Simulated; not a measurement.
Trial structure of CrSe2, not yet relaxed:

The sheet is periodic along a and b; c holds vacuum.

```xyz
3
Lattice="3.6205 0.0000 0.0000 -1.7735 3.1563 0.0000 0.0000 0.0000 17.0000" Properties=species:S:1:pos:R:3 pbc="T T F"
Cr    0.0000    0.0000    8.5000
Se    1.8134    1.0574    7.0744
Se    0.0335    2.0989    9.9256
```

These are results of DFT PBE, scalar-relativistic, plane waves, PAW, not measurements. Plane waves to 420 eV, a k mesh through Γ of 6×6×1 on the computed 3-atom cell and Gaussian smearing (0.10 eV); collinear spin from starting moments 3.0 0.0 0.0 μB.

The zero of energy is the elements' standard structures at the same level; no fitted shifts are applied.

**Question.** What does a single point on this coarse mesh give?

**Answer.** The largest force is 0.14 eV/Å, and the energy is −0.40 eV/atom against the elements. The shortest distance is 2.53 Å.

**Question.** How much does it gain on relaxing, and where does it end?

**Answer.** Relaxing gains under 0.1 eV/atom (the start's value is from the coarse mesh, so the gain is rough) in 11 ionic steps and ends at −0.44 eV/atom on the finer mesh. The symmetry goes from c2/m11 (No. 18) to p-3m1 (No. 72). The area per atom shrinks by 9.6 %, from 3.8 to 3.4 Å². The shortest distance goes from 2.53 Å (Cr–Se) to 2.49 Å (Cr–Se). In-plane cell: a = 3.453 Å, b = 3.453 Å, γ = 120.0°, thickness 2.98 Å between the outermost nuclei. Cr at height 1.49 Å has 6 Se at 2.49 Å; Se at height 0.00 Å has 3 Cr at 2.49 Å.

The last run used collinear spin, an 18×18×1 mesh for its 3-atom cell and Gaussian smearing of 0.10 eV. No Hubbard U is applied to the 3d shell of Cr. The reference form of Se is held partly by dispersion forces, which this level lacks. Another magnetic order may lie lower. The relaxation can't lower the symmetry of the start. A structure relaxed within its symmetry needn't be a true minimum.

Wall-clock times with 3 atoms in the input, where recorded: PBE single point, 23 s; PBE cell relaxation (2 runs), 2.4 to 8.4 min each. They ran on one thread of Arm Neoverse V2. Launch command: `dft run input.yaml --threads 1 --pin off --max-ram 2560MiB --backend cpu --events-out ev --progress --plain --runs-dir out`. The times give a sense of scale, and aren't a controlled comparison. The hosts were shared, so the times are rough. The program was a development build.
